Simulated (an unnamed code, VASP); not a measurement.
# CuO in VASP and in the unnamed code

INCAR

```
PREC = Accurate ; ENCUT = 980
EDIFF = 1E-6 ; ISMEAR = -1
SIGMA = 0.05 ; LREAL = False
LASPH = True ; NELM = 60
ALGO = Fast ; ISIF = 3
LWAVE = False ; LCHARG = False
GGA = PE ; IBRION = 2
NSW = 60 ; EDIFFG = -0.02
```

KPOINTS

```
regular mesh
0
Gamma
  11 11 10
```

File POSCAR:

```
CuO
1.0
    2.8363251100      0.0000000000      0.0000000000
   -1.4181625500      2.4563296000      0.0000000000
    0.0000000000      0.0000000000      2.7681127800
Cu O
1 1
Direct
    0.0000000000      0.0000000000      0.0000000000
    0.6666666667      0.3333333333      0.5000000000
```

The input input.yaml:

```yaml
crystal:
  lattice:
    - [2.83632511, 0.0, 0.0]
    - [-1.41816255, 2.4563296, 0.0]
    - [0.0, 0.0, 2.76811278]
  atoms:
    - { symbol: Cu, position: [0.0, 0.0, 0.0] }
    - { symbol: O, position: [0.6666666667, 0.3333333333, 0.5] }
hamiltonian:
  xc: pbe
  pseudopotentials: { kind: paw }
kpoints:
  mp_grid: { grid: [11, 11, 10] }
scf:
  occupations: { method: fermi_dirac, width: 0.05 }
output:
  forces: true
  stress: true
  eigenvalues: true
  write_density: true
  write_potential: true
  elf: true
  volumetric_format: npy
relax:
  f_tol: 0.01
  max_steps: 40
  cell: { stress_tol: 0.05 }
```

Measurements of this composition are mostly on another form, of space group No. 15.

Alike in both runs: task relaxation of cell and atoms; functional PBE; k mesh 11 × 11 × 10; occupations fermi-dirac, width 0.05 eV; no spin polarisation.

|  | VASP | unnamed code |
| --- | --- | --- |
| version | VASP 6.6.1 | unnamed code |
| potentials or method | VASP PAW PBE potentials, release 64 (Cu, O_h) | unnamed-code PAW |
| plane-wave cutoff (eV) | 980 | 420 |
| valence electrons in the cell | 17 | 25 |

```csv
,VASP,unnamed code,unnamed code less VASP
"gap on the k mesh at the Fermi level, each at its own relaxed structure (eV)",none,none,-
relaxed volume (Å³/atom),9.71,9.69,-0.020
relaxed cell length with the largest relative difference (Å),2.690,2.688,-0.0021
energy change over the relaxation (meV/atom),-10,-9,+0.2
```

A gap of «none» marks a metal or a gap that the smearing closes. The two sets of potentials don't hold the same shells in valence.

Caveats: an odd number of electrons without spin polarisation forces a metal; a magnetic or distorted state may lie lower; the run has no spin polarisation; semilocal functionals often make such compounds metallic where correlation or magnetic order opens a gap, which also shifts bond lengths; the plane-wave basis is chosen anew once the cell has moved, so the energies of steps on either side of that aren't comparable (unnamed code); the pressure holds a Pulay correction of +0.7 GPa for the finite cutoff (unnamed code). With open d or f shells a metallic result of PBE can be an artefact of self-interaction; +U or a hybrid may open a gap.

How long it took:

- unnamed code: 13 s of wall time on 2 threads of an Arm Neoverse V2, started by `dft run input.yaml --threads 2 --pin off --max-ram 5632MiB --backend cpu --events-out ev --progress --plain --runs-dir out`.

Each run was timed once on a host shared with other jobs, which can slow it. The unnamed code's time covers its whole relaxation, of 7 steps. The unnamed code was a development build.
